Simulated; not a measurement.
TlOsSe₂, a known structure type with other elements, at an estimated volume

```xyz
8
Lattice="0.0000 5.6163 0.0000 6.1652 -2.8081 0.0000 2.8961 2.8081 -6.4395" Properties=species:S:1:pos:R:3 pbc="T T T"
Tl    6.2275    0.0000   -4.1277
Tl    2.8338    5.6163   -2.3118
Os    0.0000    1.4265    0.0000
Os    0.0000    4.1897    0.0000
Se    3.3803    2.8081   -4.5141
Se    5.6810    2.8081   -1.9254
Se    7.1919    2.8081   -5.8471
Se    1.8694    2.8081   -0.5924
```

The numbers come from plane-wave PAW DFT: BLYP, no spin polarisation, 420 eV, 5×5×5 Γ-centred k points, fermi-dirac occupations (width 0.1 eV). Nothing was relaxed.

Is it stable against the elements?

-0.11 eV an atom against the elements' usual phases (free molecules for gases, crystals otherwise, with no correction for O₂ or N₂), so it is bound against them; other compounds may still compete. Relaxing would lower it.

Where is the largest force?

The largest is on Os3 (and as large on other atoms): 0.72 eV/Å, components (0.00, -0.72, 0.00). It makes 125° with the line to a nearest neighbour, Se7 at 2.40 Å.

Give the Bader charges.

Bader charges in e: Tl +0.52, Os +0.23, Se -0.39 to -0.35. In the mean Tl gives up most and Se takes most.

Is the cell too large or too small?

The pressure is 2.3 GPa (compression positive), so with the atoms held at these fractions the cell would first expand. The principal stresses 1.2, 2.9, 3.0 GPa differ, so its shape would change too.

Is there a gap?

It is a metal, with about 5.7 states/eV a cell as the mean within 0.25 eV of the Fermi level, mostly Os d (54 %) and Se p (35 %).

Origin: a known structure type with other elements, at an estimated volume, so it need not be a known compound. Caveats: many states at the Fermi level without spin polarisation, so a magnetic state may lie lower; forces of this functional can be a tenth off on these datasets.

Run time: the run behind this (8 atoms in its input) took 2.1 min on 2 threads of Arm Neoverse N1, with a peak memory of 1.1 GiB. Launch command: `dft run input.yaml --threads 2 --pin off --max-ram 2560MiB --backend cpu --events-out ev --progress --plain --runs-dir out`. The host was shared, so the time is rough. The program was a development build.
